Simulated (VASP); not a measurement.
# CdSe: convergence, energy along a vibration (SMASS = -2)

CdSe, atoms displaced along the mode, 2 atoms in the cell. PBE, energy along a line of displacements; PAW potentials Cd, Se (PBE set). VASP 6.6.1.

Wanted: harmonic frequency within 1 %.

Mode: optical mode at Gamma along x.

POSCAR of the starting run:
```
CdSe
1.0
    0.0000000000      3.0702711986      3.0702711986
    3.0702711986      0.0000000000      3.0702711986
    3.0702711986      3.0702711986      0.0000000000
Cd Se
1 1
Direct
    0.0053757986     -0.0053757986     -0.0053757986
    0.7423476336      0.7576523664      0.7576523664

    0.0082525799   0.0000000000   0.0000000000
   -0.0117474201   0.0000000000   0.0000000000
```

The series start from k mesh: 4 × 4 × 4; Cutoff (eV): 360; Step along the mode (Å): 0.02; Electronic threshold (eV): 1e-7; Precision and projection: Accurate, reciprocal space. Each series keeps the choices made before it, and each single choice may use up half of a tolerance.

## k mesh

| k mesh | Harmonic frequency (THz) |
|---|---|
| 2 × 2 × 2 | 4.816 |
| 3 × 3 × 3 | 4.899 |
| 4 × 4 × 4 | 4.917 |
| 6 × 6 × 6 | 4.926 |
| 7 × 7 × 7 (reference) | 4.928 |

Chosen: 4 × 4 × 4, the loosest value from which every tighter one stays within half of the tolerance.

## Cutoff (eV)

| Cutoff (eV) | Harmonic frequency (THz) | Time (s) |
|---|---|---|
| 200 | 4.848 | 13 |
| 240 | 4.894 | 15 |
| 280 | 4.918 | 15 |
| 320 | 4.914 | 27 |
| 360 | 4.917 | 26 |
| 420 (reference) | 4.924 | 35 |

Chosen: 280.

## Electronic threshold (eV)

| Electronic threshold (eV) | Harmonic frequency (THz) | Time (s) |
|---|---|---|
| 0.001 | 4.919 | 13 |
| 0.0001 | 4.919 | 13 |
| 1e-5 | 4.919 | 14 |
| 1e-6 | 4.919 | 15 |
| 1e-7 | 4.919 | 18 |
| 1e-8 (reference) | 4.919 | 22 |

Chosen: 0.001.

## Precision and projection

| Precision and projection | Harmonic frequency (THz) | Time (s) |
|---|---|---|
| Accurate, reciprocal space | 4.919 | 13 |
| Normal, reciprocal space | 4.905 | 9.8 |
| Normal, Auto | 4.873 | 12 |

Chosen: Normal, reciprocal space; it saves 2.8 s of 13.

Also changed on the way: Step along the mode (Å): 0.08.

## All choices together

| Input | Harmonic frequency (THz) | Time (s) |
|---|---|---|
| defaults on a coarse mesh (naive) | 4.838 | 4.0 |
| chosen settings | 4.905 | 9.8 |
| reference settings throughout | 4.94 | 128 |

The tolerance is met.

## The input

INCAR:
```
GGA = PE
PREC = Normal
ENCUT = 280
EDIFF = 0.001
ALGO = Normal
LREAL = False
LASPH = True
ISMEAR = 0
SIGMA = 0.03
ISYM = 0
LWAVE = False
LCHARG = False
IBRION = 0
SMASS = -2
POTIM = 1
NSW = 9
NELMIN = 4
KPAR = 2
```

KPOINTS:
```
Automatic mesh
0
Gamma
  4 4 4
  0 0 0
```

POSCAR:
```
CdSe
1.0
    0.0000000000      3.0702711986      3.0702711986
    3.0702711986      0.0000000000      3.0702711986
    3.0702711986      3.0702711986      0.0000000000
Cd Se
1 1
Direct
    0.0215031946     -0.0215031946     -0.0215031946
    0.7193905343      0.7806094657      0.7806094657

    0.0330103195   0.0000000000   0.0000000000
   -0.0469896805   0.0000000000   0.0000000000
```

Commands:
```
cat potpaw_PBE.64/Cd/POTCAR potpaw_PBE.64/Se/POTCAR > POTCAR
mpirun -np 2 vasp_std > vasp.out
```

Limits: NELMIN = 4 forces that many electronic steps, so a loose EDIFF looks better here than it is.

The chosen input took VASP 6.6.1 9.8 s on 2 cores (Intel Xeon Platinum 8375C @ 2.90GHz (Ice Lake)), a shared host.
